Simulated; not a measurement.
**A decomposition energy, worked out: In3Sb2As**

These are results of an electronic-structure code, DFT PBE, scalar-relativistic, plane waves, PAW, not measurements. All cells share a 420 eV cutoff and Γ-centred k meshes spaced at most about 0.3 Å⁻¹ (about 0.25 or finer for metals, 2π included). No spin polarisation.

The zero of energy is the elements' standard structures at the same level; no fitted shifts are applied.

These are static total energies at zero pressure. Spin–orbit coupling, which can matter for Sb, is left out. The reference form of As is held partly by dispersion forces, which this level lacks.

A trial structure of In3Sb2As (reached from: As/Sb ordered on a cell of InSb; relaxed: space group Pmm2 (No. 25), a = 3.037 Å, b = 18.157 Å, c = 3.045 Å) has a formation energy of 0.096 eV/atom. It holds Sb–Sb nets (shortest 3.04 Å). At its composition the lowest mixture among the elements and 9 reference phases computed alike (others may be missing) consists of these:

```tsv
phase	source	ΔE_f (eV/atom)
InAs (F-43m)	COD	-0.244
InSb (F-43m)	COD	-0.128
```

Problem. Write the balanced decomposition and find its energy per atom, per formula unit and per mole of formula units.

Solution. Balancing In, Sb and As gives In3Sb2As → InAs + 2 InSb. The left side holds 6 atoms, and the products take 2/6 (InAs) and 4/6 (InSb) of them. The mixture therefore lies at 2/6 × (-0.244) + 4/6 × (-0.128) = -0.167 eV/atom. The reaction energy is -0.167 − (0.096) = -0.263 eV/atom. Times 6 atoms that is -1.578 eV per In3Sb2As, and times 96.485 it is -152 kJ per mole of In3Sb2As. Decomposition is downhill, so the trial structure is unstable against this mixture.
